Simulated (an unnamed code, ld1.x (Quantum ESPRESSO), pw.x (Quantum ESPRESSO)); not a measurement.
**Equation-of-state test of one TM potential (P)**

- Element: phosphorus
- Generator: ld1.x (Quantum ESPRESSO) 7.5
- Type: norm-conserving Troullier–Martins (Kleinman–Bylander form)
- Functional: LDA (PW92)
- Relativity: scalar-relativistic
- Frozen core: [Ne]
- Valence charge: 5
- Reference configuration: 3s2 3p3
- Partial waves: 3s (bound): rc 1.25 bohr; 3d channel at -0.05 Ry: rc 1.50 bohr; 3p (bound): rc 1.65 bohr
- Local potential: the p channel
- Core correction: a·sin(br)/r model core inside 1.25 bohr

Crystal test: sc P in pw.x 7.5, no spin, 14³ k-points, Fermi–Dirac smearing 0.01 Ry, cutoffs 120/480 Ry. The reference is all-electron LAPW (unnamed code) with the same functional, mesh and smearing; V0 and B0 come from Birch–Murnaghan fits to the pressures at five volumes. Errors are pseudo minus all-electron; Δ is the rms difference of the E(V) curves that follow from these fits, minima aligned, over ±6 % about the mean V0. Mesh and smearing are coarse, so the numbers serve the comparison and aren't converged zero-temperature values; the lattice is a test structure that the element need not adopt.

All-electron: a0 = 2.415 Å (V0 = 14.09 Å³/atom), B0 = 120.8 GPa.

Problem. How far does the potential miss the all-electron equation of state?

Solution. mean pressure error (GPa): -0.14; a0 (Å): 2.415; a0 error (%): -0.04; B0 error (%): +0.0; Δ (meV/atom): 0.4.

| V (Å³/atom) | P all-electron (GPa) | P pseudo (GPa) |
| --- | --- | --- |
| 13.333 | 7.83 | 7.64 |
| 13.684 | 3.84 | 3.68 |
| 14.035 | 0.49 | 0.36 |
| 14.386 | -2.33 | -2.44 |
| 14.737 | -4.77 | -4.88 |

Problem. At the middle volume, how do free energy and pressure move when the wave cutoff is lowered (ecutrho kept at four times it)?

Solution.

| cutoff (Ry) | shift of F (meV/atom) | shift of P (GPa) |
| --- | --- | --- |
| 54 | +48.1 | -0.58 |
| 72 | +38.7 | -0.85 |
| 96 | +5.1 | -0.56 |

Input at the middle volume:

```
&control
  calculation='scf', prefix='x', pseudo_dir='./', outdir='./tmp', tstress=.true., disk_io='low'
/
&system
  ibrav=0, nat=1, ntyp=1, ecutwfc=120, ecutrho=480, nbnd=9,
  occupations='smearing', smearing='fd', degauss=0.01
/
&electrons
  conv_thr=1e-09, mixing_beta=0.4, electron_maxstep=70
/
ATOMIC_SPECIES
P 1.0 P.UPF
CELL_PARAMETERS angstrom
  2.41214904 0.00000000 0.00000000
  0.00000000 2.41214904 0.00000000
  0.00000000 0.00000000 2.41214904
ATOMIC_POSITIONS crystal
P 0.0000 0.0000 0.0000
K_POINTS automatic
14 14 14 0 0 0
```

```bash
pw.x < P.scf.in > P.scf.out
```

Lines of the output:

```
Message from routine setup:
     using ibrav=0 with symmetry is DISCOURAGED, use correct ibrav instead
     lattice parameter (alat)  =       4.5583  a.u.
     unit-cell volume          =      94.7129 (a.u.)^3
     number of electrons       =         5.00
     number of Kohn-Sham states=            9
     kinetic-energy cutoff     =     120.0000  Ry
     charge density cutoff     =     480.0000  Ry
     scf convergence threshold =      1.0E-09
     Exchange-correlation= PW
     number of k points=   120  Fermi-Dirac smearing, width (Ry)=  0.0100
     iteration #  1     ecut=   120.00 Ry     beta= 0.40
     total energy              =     -13.80778870 Ry
     estimated scf accuracy    <       0.00611614 Ry
     iteration #  2     ecut=   120.00 Ry     beta= 0.40
     total energy              =     -13.80745213 Ry
     estimated scf accuracy    <       0.00208544 Ry
     iteration #  3     ecut=   120.00 Ry     beta= 0.40
     total energy              =     -13.80746924 Ry
     estimated scf accuracy    <       0.00000225 Ry
     iteration #  4     ecut=   120.00 Ry     beta= 0.40
     total energy              =     -13.80746967 Ry
     estimated scf accuracy    <       0.00000002 Ry
     iteration #  5     ecut=   120.00 Ry     beta= 0.40
     total energy              =     -13.80746967 Ry
     estimated scf accuracy    <          1.5E-09 Ry
     iteration #  6     ecut=   120.00 Ry     beta= 0.40
     the Fermi energy is    11.3656 ev
!    total energy              =     -13.80746967 Ry
     estimated scf accuracy    <          2.4E-11 Ry
     smearing contrib. (-TS)   =      -0.00149511 Ry
     The total energy is F=E-TS. E is the sum of the following terms:
     one-electron contribution =       5.47897633 Ry
     hartree contribution      =       0.40227591 Ry
     xc contribution           =      -4.12607010 Ry
     ewald contribution        =     -15.56115669 Ry
     convergence has been achieved in   6 iterations
          total   stress  (Ry/bohr**3)                   (kbar)     P=        3.62
```

The run at the middle volume (120 k-points, 6 iterations) took about 10 s on one core of a shared host (Intel(R) Xeon(R) Platinum 8488C, 96 threads, 744 GiB, load 9).
